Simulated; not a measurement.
**Tl2Zn polymorphs, one row open**

These are results of an electronic-structure code, DFT PBE, scalar-relativistic, plane waves, PAW, not measurements. All cells share a 420 eV cutoff and Γ-centred k meshes spaced at most about 0.3 Å⁻¹ (about 0.25 or finer for metals, 2π included). No spin polarisation.

These are static total energies at zero pressure. Rows are sorted by volume; energies count from the lowest form computed. Coordination counts all near atoms (those within 1.25 times the shortest distance at each site; a plus sign parts nearer from farther groups; a slash parts the counts of unlike sites). The table shows 5 of 8 forms computed.

```
row                  form    source  atoms             coordination  V (Å³/atom)  gap on mesh (eV)  ΔE (meV/atom)
  1                   P-1  invented     12  Tl 8/10/11/12, Zn 7/3+5         26.7                 0              0
  2                 P-6m2  invented      6    Tl 12/3+9/6+6, Zn 6+6         27.1                 0             58
  3  Ni2In type, P6_3/mmc  invented      6        Tl 3+8/14, Zn 3+8         27.2                 0             87
  4                 P-6m2  invented      3            Tl 10, Zn 6+6         27.5                 0             85
  5                P4/mmm  invented      3           Tl 4+6, Zn 8+2         28.7                 0              ?
```

The cell of row 5:

```yaml
crystal:
  lattice:
    - [4.91684, 0.00000, 0.00000]
    - [0.00000, 4.91684, 0.00000]
    - [0.00000, 0.00000, 3.56361]
  atoms:
    - { symbol: Zn, position: [0.50000, 0.50000, 0.00000] }
    - { symbol: Tl, position: [0.00000, 0.50000, 0.50000] }
    - { symbol: Tl, position: [0.50000, 0.00000, 0.50000] }
```

Q: How far above the lowest form does the open row lie?

A: 106 meV/atom, which puts it above row 3, the highest in the table. Counting all near atoms, row 5 has Tl 4+6, Zn 8+2 and the lowest form (row 1) has Tl 8/10/11/12, Zn 7/3+5.

An observed structure of this formula, if there is one, may be missing.

For metals, differences of a few meV/atom aren't resolved. These runs have no spin–orbit coupling, which can matter for Tl. Cells relaxed within their symmetry can be saddle points. Some candidate types were left out of the draw beforehand, so a known form may be missing.
